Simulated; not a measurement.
```yaml
crystal:
  lattice:
    - [0.00000, 2.12707, 2.12707]
    - [2.12707, 0.00000, 2.12707]
    - [2.12707, 2.12707, 0.00000]
  atoms:
    - { symbol: Zn, position: [0.00000, 0.00000, 0.00000] }
    - { symbol: O, position: [0.25000, 0.25000, 0.25000] }
```

PBE, hard PAW set made for 700 eV, wave cutoff 700 eV, 4×4×4 mesh, fixed fractional positions. The pressure is 54.9 GPa and the gap on the mesh 0.98 eV.

The cell is scaled evenly to 1.128 times its volume. What pressure and gap follow, and what mean bulk modulus do the two pressures imply?

21.5 GPa, gap 0.82 eV; B = −ΔP/Δln V ≈ 278 GPa over this range.

The cell is a model at fixed atoms and needn't be the relaxed known crystal. The mesh is coarse, so these values aren't converged.
